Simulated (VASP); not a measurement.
Set up this calculation in VASP 6.6.1, as the native input.

| Quantity | Value |
| --- | --- |
| Task | single point |
| Functional | PBE |
| Potentials or basis | VASP PAW PBE potentials, release 64 (Tl_d, Br) |
| Cutoff | 520 eV |
| k mesh | 6 × 6 × 6 |
| Occupations | fermi-dirac, width 0.02 eV |
| Spin | no spin polarisation |
| Dipole correction | no |
| Further INCAR settings | ALGO = Fast; EDIFF = 1e-07; NBANDS = 17 |

The structure of TlBr lies in POSCAR:

```
TlBr
1.0
    3.8558836847      0.0000000000      0.0000000000
    0.0000000000      3.9949064284      0.0000000000
    0.0000000000      0.0000000000      3.9949064284
Tl Br
1 1
Direct
    0.0000000000      0.0000000000      0.0000000000
    0.5000000000      0.5000000000      0.5000000000
```

The cell was built by a generator and needn't be a form met in nature.

The cell isn't the ideal one: uniaxial_x strain -3.5%.

The input as run:

INCAR

```
PREC = Accurate
ENCUT = 520
EDIFF = 1E-7
ISMEAR = -1
SIGMA = 0.02
LREAL = F
LASPH = T
NELM = 100
ALGO = Fast
ISIF = 2
LWAVE = F
LCHARG = T
GGA = PE
LELF = T
LVHAR = T
NBANDS = 17
```

KPOINTS

```
regular mesh
0
Gamma
  6 6 6
```

Potentials or basis: VASP PAW PBE potentials, release 64 (Tl_d, Br).

Launch:

```sh
$ cat potpaw_PBE.64/Tl_d/POTCAR potpaw_PBE.64/Br/POTCAR > POTCAR
$ mpirun -np 1 vasp_std > vasp.out
```

It gave:

* Pressure: 1.9 GPa
* Band gap on the k mesh: 1.63 eV, indirect (least direct gap 1.72 eV)

Caveat: spin-orbit coupling is left out, which as a rule narrows the gap of such compounds by several tenths of an eV.

Run time: 27 s on 1 thread of Intel(R) Xeon(R) Platinum 8559C (Emerald Rapids) (shared host), peak memory 0.18 GiB.
